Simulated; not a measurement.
Computed with DFT PBE, scalar-relativistic, plane waves, PAW. All cells share a 420 eV cutoff and Γ-centred k meshes spaced at most about 0.3 Å⁻¹ (2π included). No spin polarisation.

Temperature and zero-point effects are left out.

Compare these two cells of Be3Se2S, each relaxed at this level.

A.

```xyz
6
Lattice="-1.7953 5.3853 2.5368 1.7953 -5.3853 2.5368 1.7953 5.3853 -2.5368" Properties=species:S:1:pos:R:3 pbc="T T T"
Be    0.0000    1.7222    1.2236
Be    1.7953    3.6631   -1.3132
Be    0.0000    5.3853    1.3562
Se    0.0000    3.6033    0.0012
Se    0.0000    7.1674    0.0012
S     0.0000    0.0000    5.0731
```

B.

```xyz
12
Lattice="3.5831 0.0000 0.0000 -1.7915 3.1030 0.0000 0.0000 0.0000 17.7018" Properties=species:S:1:pos:R:3 pbc="T T T"
Be    1.7915    1.0343   10.9704
Be    0.0000    2.0687   14.0113
Be    1.7915    1.0343   17.0491
Be    0.0000    2.0687    8.1982
Be    1.7915    1.0343    5.1604
Be    0.0000    2.0687    2.1195
Se    0.0000    2.0687   11.7671
Se    1.7915    1.0343   14.7932
Se    0.0000    2.0687    5.9422
Se    1.7915    1.0343    2.9162
S     0.0000    2.0687    0.0036
S     1.7915    1.0343    8.8545
```

Question: Which would you expect to be lower, and how large is the difference?

Answer: A is lower, by 14 meV/atom. A has Se and S ordered on zinc blende sites, space group Imm2 (No. 44), 16.4 Å³/atom and a gap of 2.68 eV on its mesh; B has Se and S ordered on wurtzite sites, space group P6_3mc (No. 186), 16.4 Å³/atom and a gap of 3.24 eV. In A, around Be on a site of symmetry m lie 1 S at 2.11 Å and 3 Se at 2.23–2.24 Å; around Se lie 4 Be at 2.23–2.24 Å; S is surrounded by 4 Be at 2.11–2.15 Å; 1 more site not described. In B, Be on its first site is surrounded by 1 S at 2.12 Å and 3 Se at 2.22 Å; Se on its first site has 4 Be at 2.22–2.24 Å; around S lie 4 Be at 2.12–2.17 Å; 3 more sites not described. Both come from invented guesses.

Kohn–Sham gaps at this level usually fall short of measured ones. Cells relaxed within their symmetry can be saddle points.
